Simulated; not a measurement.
Free-standing sheet of HfO2 (a trial structure of the 1H type), cell area 8.370 Å²:

```yaml
crystal:
  lattice:
    - [3.10879, 0.00000, 0.00000]
    - [-1.55439, 2.69229, 0.00000]
    - [0.00000, 0.00000, 32.00000]
  periodic: [true, true, false]
  atoms:
    - { symbol: Hf, position: [0.00000, 0.00000, 0.50000] }
    - { symbol: O, position: [0.33333, 0.66667, 0.53643] }
    - { symbol: O, position: [0.33333, 0.66667, 0.46357] }
```

The calculation used DFT PBE+D3(BJ), scalar-relativistic, plane waves, PAW. Cutoff 420 eV; k points 12×12×1 on the computed 3-atom cell (Γ-centred); Gaussian smearing, width 0.02 eV; no spin polarisation. No periodic images along c.

In an external field along +c, atoms held, its energy changes by -3.085 meV a cell at +0.2 V/Å and by -3.085 meV at −0.2 V/Å.

Q: What dipole and polarisability along c does the sheet have?

A: ΔE = −pF − αF²/2. The odd part gives p = −[ΔE(+F) − ΔE(−F)]/(2F) = 0.0000 e·Å a cell (none within the accuracy). The even part gives α = −[ΔE(+F) + ΔE(−F)]/F² = 0.1542 e·Å²/V.

Q: What thickness does that polarisability stand for?

A: α/(ε0·A) = 0.1542 × 180.95/8.370 = 3.33 Å. For a slab of thickness t and dielectric constant ε this equals t(1 − 1/ε), so it is the thickness over which the sheet would screen the field wholly.

Q: Predict the energy change at +0.35 V/Å.

A: −p·0.35 − α·0.35²/2 = -9.45 meV; the calculation gives -9.45 meV, so the response is still linear.

Spin-orbit coupling is left out, which matters for the bands of heavy elements.

Cost: 4 runs of about 2.4 core-minutes in all, on Arm Neoverse V2, Intel Xeon Platinum 8259CL (Skylake/Cascade Lake) (shared hosts).